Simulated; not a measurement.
# Energy ranking of LiTa3O4 structures

Level of theory: DFT PBE, scalar-relativistic, plane waves, PAW. All cells share a 420 eV cutoff and Γ-centred k meshes spaced at most about 0.3 Å⁻¹ (about 0.25 or finer for metals, 2π included). No spin polarisation.

The zero of energy is the elements' standard structures at the same level (O₂ as a molecule); no fitted shifts are applied.

These are static total energies at zero pressure. Larger cells and other orderings weren't all tried, so the list isn't exhaustive. The k mesh leaves some 4 meV/atom of noise in the energy of each metallic cell. Spin–orbit coupling, which can matter for Ta, is left out.

Invented guesses were relaxed alike, and ends that match in structure were merged. ΔE counts from the first row. Coordination counts O atoms around Li and Ta (those within 1.25 times the shortest such distance or 1.15 times the sum of covalent radii; a plus sign parts nearer from farther groups; the shortest distance is added where it is long for a bond; a slash parts the counts of unlike sites).

| # | reached from | type and space group | atoms | Å³/atom | coordination | ΔE (meV/atom) | gap on mesh (eV) |
| --- | --- | --- | --- | --- | --- | --- | --- |
| 1 | a relaxed cell, shaken at random and relaxed again | P1 (No. 1) | 8 | 11.4 | Li 3, Ta 4/4+1/7 | 0 | 0.00 |
| 2 | Zn3CdO4 type (P3m1) | P3m1 (No. 156) | 8 | 12.2 | Li 4, Ta 1+3/4 | 8 | 0.00 |
| 3 | a cell proposed by chemical analogy | P6_3/mmc (No. 194) | 16 | 11.2 | Li 6, Ta 6 | 30 | 0.00 |
| 4 | Ba4GaSn3 type (Pmm2) | Pmm2 (No. 25) | 8 | 11.3 | Li 1+4, Ta 4/4+1/7 | 32 | 0.00 |
| 5 | NaCu3O4 type (Cmmm) | Cmmm (No. 65) | 8 | 12.4 | Li 8 from 2.4 Å, Ta 4 | 66 | 0.00 |
| 6 | a cell proposed by chemical analogy | R-3m (No. 166) | 8 | 10.4 | Li 6, Ta 3+3/6 | 88 | 0.00 |
| 7 | Li3FeO4 type (Cm), changed on relaxing | Cmmm (No. 65) | 8 | 10.2 | Li 2+4, Ta 6 | 160 | 0.00 |

The lowest: Space group P1 (No. 1), triclinic, a = 2.875 Å, b = 2.923 Å, c = 10.870 Å, α = 92.5°, β = 92.1°, γ = 91.6°. Around Li lie 3 O at 1.89–1.93 Å, 2 O at 2.75–2.84 Å, 4 Li at 2.88–2.92 Å and 2 Ta at 2.94–2.97 Å; Ta on its first site has 4 O at 2.23–2.29 Å, 1 O at 2.61 Å, 1 Ta at 2.70 Å and 4 Ta at 2.88–2.92 Å; Ta on its second site has 4 O at 2.22–2.28 Å, 1 Ta at 2.70 Å and 4 Ta at 2.88–2.92 Å; Ta on its third site is surrounded by 7 O at 2.07–2.28 Å, 4 Ta at 2.88–2.92 Å and 2 Li at 2.94–2.97 Å; O on its first site is surrounded by 1 Li at 1.93 Å and 4 Ta at 2.22–2.28 Å; 3 more sites not described. Its energy over the elements is −1.82 eV/atom. It lies below the elements, which doesn't yet make it stable against other compounds or structures. An observed structure of this formula, if there is one, may be missing.

```cif
data_structure
_symmetry_space_group_name_H-M 'P1'
_symmetry_Int_Tables_number 1
_cell_length_a 2.8752
_cell_length_b 2.9235
_cell_length_c 10.8703
_cell_angle_alpha 92.485
_cell_angle_beta 92.104
_cell_angle_gamma 91.616
_cell_volume 91.18
loop_
_atom_site_label
_atom_site_type_symbol
_atom_site_symmetry_multiplicity
_atom_site_Wyckoff_symbol
_atom_site_fract_x
_atom_site_fract_y
_atom_site_fract_z
_atom_site_occupancy
Li1 Li 1 a 0.79504 0.98093 0.85976 1
Ta1 Ta 1 a 0.63428 0.05828 0.38407 1
Ta2 Ta 1 a 0.34353 0.43957 0.59789 1
Ta3 Ta 1 a 0.08712 0.51295 0.08630 1
O1 O 1 a 0.85752 0.95505 0.68357 1
O2 O 1 a 0.59522 0.02210 0.14352 1
O3 O 1 a 0.56490 0.48902 0.94878 1
O4 O 1 a 0.12240 0.54209 0.29610 1
```

The second: Space group P3m1 (No. 156), trigonal, a = 2.980 Å, c = 12.720 Å. Li is surrounded by 4 O at 1.92–1.93 Å, 6 Li at 2.98 Å and 3 Ta at 3.19 Å; around Ta on its first site lie 1 O at 2.01 Å, 3 O at 2.20 Å and 6 Ta at 2.98 Å; Ta on its second site has 4 O at 2.03–2.15 Å and 6 Ta at 2.98 Å; around O on its first site lie 1 Li at 1.93 Å and 3 Ta at 2.15 Å; 4 more sites not described. Counting O atoms around Li and Ta, the first has Li 3, Ta 4/4+1/7 and the second has Li 4, Ta 1+3/4. Cells relaxed within their symmetry can be saddle points.

```cif
data_structure
_symmetry_space_group_name_H-M 'P3m1'
_symmetry_Int_Tables_number 156
_cell_length_a 2.9802
_cell_length_b 2.9802
_cell_length_c 12.7202
_cell_angle_alpha 90.000
_cell_angle_beta 90.000
_cell_angle_gamma 120.000
_cell_volume 97.84
loop_
_atom_site_label
_atom_site_type_symbol
_atom_site_symmetry_multiplicity
_atom_site_Wyckoff_symbol
_atom_site_fract_x
_atom_site_fract_y
_atom_site_fract_z
_atom_site_occupancy
Li1 Li 1 a 0.00000 0.00000 0.75296 1
Ta1 Ta 1 a 0.00000 0.00000 0.27299 1
Ta2 Ta 1 b 0.33333 0.66667 0.00593 1
Ta3 Ta 1 b 0.33333 0.66667 0.54179 1
O1 O 1 a 0.00000 0.00000 0.90458 1
O2 O 1 a 0.00000 0.00000 0.43063 1
O3 O 1 b 0.33333 0.66667 0.68547 1
O4 O 1 b 0.33333 0.66667 0.16565 1
```

Some structure types and database cells were kept out of the candidates from the start, so a known form may be missing.
